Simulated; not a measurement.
An input:

```yaml
crystal:
  lattice:
    - [5.7248203405, 0.0, 0.0]
    - [0.0, 5.7248203405, 0.0]
    - [0.0, 0.0, 5.7248203405]
  atoms:
    - { symbol: Mg, position: [1.0, 0.0, 0.0] }
    - { symbol: Mg, position: [0.5, 0.5, 0.5] }
    - { symbol: Mg, position: [0.25, 1.0, 0.5] }
    - { symbol: Mg, position: [0.75, 1.0, 0.5] }
    - { symbol: Mg, position: [0.5, 0.25, 1.0] }
    - { symbol: Mg, position: [0.5, 0.75, 0.0] }
    - { symbol: Mg, position: [0.0, 0.5, 0.25] }
    - { symbol: Mg, position: [0.0, 0.5, 0.75] }
hamiltonian:
  xc: pbe
  pseudopotentials:
    kind: paw
    paw:
      Mg: "pseudopotentials/Mg.paw"
basis:
  ecutwfc: 420
  fft_grid_basis: typed
kpoints:
  mp_grid: { grid: [6, 6, 6], shift: [0, 0, 0] }
magnetization:
  spin_polarized: false
scf:
  occupations: { method: fermi_dirac, width: 0.1 }
```

and its output:

```
Engine: dft, x86_64-unknown-linux-gnu
Pseudopotentials: kind: paw
Pseudopotential: Mg, paw, valence charge 10, recommended cutoff 420 eV (normal) 
Functional definition: PBE
  parameter kappa = 0.804
  parameter beta = 0.06672455060314922
  exchange = pbe_x(kappa = kappa, mu = beta*pi^2/3)
  correlation = pbe_c(beta = beta)
Crystal: 8 atoms, lattice volume = 187.623 Å³
Basis set: ecut = 420 eV, 3743 PW (Γ)
Bands: 48, of which v1, the nominal top of the filled ones, is band 40 counted from 1 (39 counted from 0)
Symmetry: 48 space group operations
Space group: Pm-3n (ITA 223), of the structure as read, at distance tolerance 5.7e-5 Å
k-points: 20 of 216
Non-local potential: Mg, projectors of the file, l = 0: 3, l = 1: 2, l = 2: 1
PAW form: soft (Blöchl's): semilocal exchange-correlation on the pseudo side does not see the compensation charge
PAW one-centre angular grid: Mg, 110 points (default); XC on 64 Gauss nodes
Initial density: superposition of atomic densities (neutral atoms: chi_scale 0, normalization atom), corrected by the library's trained network
Initial wavefunctions: pseudopotential atomic-orbital guess
Functional: x = pbe(κ = 0.804, μ = 0.2195149727645171), c = pbe(β = 0.06672455060314922)
SCF iter   1: F=—  HF=-15390.110419 eV  |F-HF|=—  |Δ(HF+E_count)|=         —  Δρ=5.97e-4  dr2=1.20e-3  ethr=1.77e-3  ⟨swp⟩=9.8  Hψ=4677  notcnv=0  defer=1
SCF iter   2: F=—  HF=-15390.110561 eV  |F-HF|=—  |Δ(HF+E_count)|=   1.42e-4  Δρ=4.16e-4  dr2=6.14e-4  ethr=1.50e-6  ⟨swp⟩=2.2  Hψ=1444  notcnv=0
SCF iter   3: F=—  HF=-15390.110450 eV  |F-HF|=—  |Δ(HF+E_count)|=   1.11e-4  Δρ=7.21e-5  dr2=2.04e-5  ethr=7.68e-7  ⟨swp⟩=2.0  Hψ=1124  notcnv=0
SCF iter   4: F=—  HF=-15390.110443 eV  |F-HF|=—  |Δ(HF+E_count)|=   7.77e-6  Δρ=2.78e-5  dr2=2.08e-6  ethr=2.54e-8  ⟨swp⟩=2.0  Hψ=1225  notcnv=0
SCF iter   5: F=—  HF=-15390.110442 eV  |F-HF|=—  |Δ(HF+E_count)|=   1.15e-7  Δρ=7.64e-6  dr2=1.63e-7  ethr=2.60e-9  ⟨swp⟩=2.0  Hψ=1653  notcnv=0
SCF iter   6: F=-15390.110442 eV  HF=-15390.110442 eV  |F-HF|=8.25e-9  |Δ(HF+E_count)|=   5.42e-8  Δρ=2.48e-6  dr2=1.97e-8  ethr=1.25e-10  ⟨swp⟩=3.0  Hψ=1935  notcnv=0
SCF 1 converged in 6 iterations: F = -15390.110442 eV  dr2 = 1.97e-8
SCF converged after 6 iterations
Free energy (F): -15390.110442 eV
Harris-Foulkes:  -15390.110442 eV  (|F-HF|=8.25e-9)
Internal energy: -15389.989477 eV  (E = F + TS)
E sigma→0 (E₀):  -15390.049960 eV
Entropy (-TS):   -0.120965 eV (-15.121 meV/atom)
Fermi energy:    5.381342 eV
--- Per-component energies (eV) ---
  E_band       = -2875.030438
  E_kinetic    = 597.975745
  E_local      = -13056.192988  (includes V_loc(G=0)·N_el)
  E_nonlocal   = 765.911658
  E_hartree    = 4668.242419
  E_xc         = -226.762882
  E_vxc        = -292.512671  (∫ρ·V_xc dr)
  E_paw        = -2340.436913  (= ΣΔE_a)
  E_vpaw       = -226.700814  (= ΣTr[D̂ρ^β])
  E_aug_tail   = -0.000030  (compensation charges beyond the density's cutoff)
  E_ewald      = -5798.726486
  E_smearing   = -0.120965  (= −TS)
  E_closure    = -0.000000  (closes the sum)
  Σ components = -15390.110442   (vs F -15390.110442, Δ=0.00e0)
```

Cost: the run behind this (8 atoms in its input) took 6.3 s of wall time on 2 threads (processor not recorded). The program was a development build.
